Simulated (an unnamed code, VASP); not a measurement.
# Two plane-wave programs on CaF2

```
CELL_PARAMETERS angstrom
3.58553 0.00000 0.00000
-1.79277 3.10516 0.00000
0.00000 0.00000 4.30609
ATOMIC_POSITIONS crystal
Ca 0.00000 0.00000 0.00000
F 0.33333 0.66667 0.77661
F 0.66667 0.33333 0.22339
```

The cell was built by a generator and needn't be a form met in nature.

Alike in both runs: task single point; functional PBE; dispersion D3(BJ); k mesh 6 × 6 × 6; occupations gaussian, width 0.02 eV; no spin polarisation.

|  | VASP | unnamed code |
| --- | --- | --- |
| version | VASP 6.6.1 | unnamed code |
| potentials or method | VASP PAW PBE potentials, release 64 (Ca_sv, F) | scalar-relativistic, plane waves, PAW |
| plane-wave cutoff (eV) | 520 | 420 |
| valence electrons in the cell | 24 | 24 |

|  | VASP | unnamed code | unnamed code less VASP |
| --- | --- | --- | --- |
| gap on the k mesh at the Fermi level (eV) | 6.57 | 6.59 | +0.017 |
| least direct gap on the mesh (eV) | 6.57 | 6.59 | +0.017 |
| pressure (GPa) | 0.3 | 0.0 | -0.30 |
| largest component of the traceless stress (GPa) | 0.32 | 0.01 | -0.310 |
| rms of the force components (eV/Å) | 0.019 | 0.000 | -0.0188 |
| dispersion energy (meV/atom) | -131.8 | -131.8 | -0.03 |

Atom by atom the forces differ by 0.019 eV/Å (rms over components). With one functional, cell and mesh, what is left measures potentials, basis and numerics.

A k mesh can miss the band edges.

How long it took:

- unnamed code: 26 s of wall time on 1 thread of an AMD EPYC 7R43 (Zen 3), started by `dft run input.yaml --threads 1 --pin off --max-ram 2048MiB --backend cpu --events-out ev --progress --plain --runs-dir out`.

Each run was timed once on a host shared with other jobs, which can slow it. A run may also have computed things that aren't shown. The unnamed code was a development build.
